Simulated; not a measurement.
A set of 12 reactions (hydrolysis), with CCSD(T)/CBS values in kJ/mol:

```csv
reaction,ΔE
`CC(Cl)[SiH2]O` + H₂O → `O[SiH2]C(O)Cl` + CH₄,43.8
`[BH2][GaH][O]C` + H₂O → `[BH2][GaH][OH]` + CH₃OH,3.6
`[NH2][GeH]1[CH2][O]1` + H₂O → `[OH][GeH]1[CH2][O]1` + NH₃,-10.8
`C#[C][Ge]([F])([Cl])[Cl]` + H₂O → `[OH][Ge]([F])([Cl])[Cl]` + `C#C`,-20.9
`CCC(=O)CC(C)=O` + H₂O → `CCC(=O)O` + `CC(C)=O`,-39.6
`B[CH2][Zn][NH2]` + H₂O → `[NH2][Zn][CH2]O` + BH₃,180.1
`[SiH3]NC[SiH2]Cl` + H₂O → `OCN[SiH3]` + `[SiH3]Cl`,56.1
`FC[SiH](F)[SiH3]` + H₂O → `O[SiH](F)CF` + SiH₄,-122.6
`CCC(=S)S` + H₂O → `OC(=S)S` + `CC`,9.1
`[SiH3]CCCCl` + H₂O → `OCCCCl` + SiH₄,81.3
`CBCBC` + H₂O → `CBCBO` + CH₄,-137.2
`[NH2][Ta]([F])([F])=[S]` + H₂O → `[OH][Ta]([F])([F])=[S]` + NH₃,-40.3
```

Calculated with an electronic-structure code (gas phase, PBE0-D4/def2-TZVP geometries, no zero-point term in ΔE). CBS: MP2 limit from def2 TZ/QZ plus the TZ coupled-cluster correction, frozen cores. This one scheme is used for every species. Functionals use def2-TZVPP. B3LYP here is the variant with VWN-RPA as its local correlation; programs differ in this. def2 core potentials past Kr. For Ga, Ge, Ta outer-core shells are correlated without core-valence functions, which leaves a few kJ/mol of doubt a bond. Scalar relativity is left out up to krypton. One conformer a species, not always the lowest.

Task: Give the mean, mean absolute and largest difference (level minus CCSD(T)/CBS, kJ/mol) for: PBE0-D4, B3LYP-D4, ωB97X-V, ωB97M-V, B2PLYP, HF/def2-TZVPP, MP2/def2-TZVPP, SCS-MP2/def2-TZVPP, CCSD/def2-TZVPP, CCSD(T)/def2-TZVPP, HF/def2-QZVPP, HF/CBS(def2), MP2/CBS(def2), CCSD/CBS(def2). (Estimate.)

Result: the program gave:
| level | mean | mean absolute | largest |
| --- | --- | --- | --- |
| PBE0-D4 | -3.4 | 5.8 | -16.1 |
| B3LYP-D4 | -8.3 | 8.3 | -18.3 |
| ωB97X-V | -9.3 | 9.3 | -18.5 |
| ωB97M-V | -7.3 | 7.3 | -15.8 |
| B2PLYP | -9.9 | 9.9 | -18.7 |
| HF/def2-TZVPP | -18.9 | 18.9 | -30.2 |
| MP2/def2-TZVPP | -0.1 | 2.9 | -10.3 |
| SCS-MP2/def2-TZVPP | -5.1 | 5.2 | -13.2 |
| CCSD/def2-TZVPP | -5.1 | 5.1 | -8.4 |
| CCSD(T)/def2-TZVPP | -3.6 | 3.6 | -6.5 |
| HF/def2-QZVPP | -18.8 | 18.8 | -30.4 |
| HF/CBS(def2) | -18.7 | 18.7 | -30.5 |
| MP2/CBS(def2) | 3.5 | 4.5 | 9.0 |
| CCSD/CBS(def2) | -1.5 | 1.6 | -4.7 |

The largest T1 diagnostic in the set is 0.020, for `[OH][Ta]([F])([F])=[S]` (customary mark 0.02).

CCSD(T)/CBS is a level of theory with its own doubt, and the functionals carry their triple-zeta basis error, so these figures describe this set and don't rank the functionals.

Wall-clock times of runs on species here (3 to 18 atoms): PBE0-D4/def2-TZVPP single point (34 runs), 0.2 to 7.5 s each on 2 to 4 threads, plus one NVIDIA H100 GPU for one of the runs; B97M-V/def2-TZVPP single point (31 runs), 0.55 to 14 s each on 2 to 4 threads; MP2/def2-QZVPP single point (23 runs), 6 to 37 s each on 2 to 4 threads, plus one NVIDIA H100 GPU for one of the runs; CCSD(T)/def2-TZVPP single point (32 runs), 0.3 s to 6.4 min each on 2 to 4 threads, plus one NVIDIA H100 GPU for one of the runs. They ran on various AMD EPYC, Arm Neoverse and Intel Xeon processors (where recorded). Some hosts and some GPUs were shared with other jobs. The program was a development build.
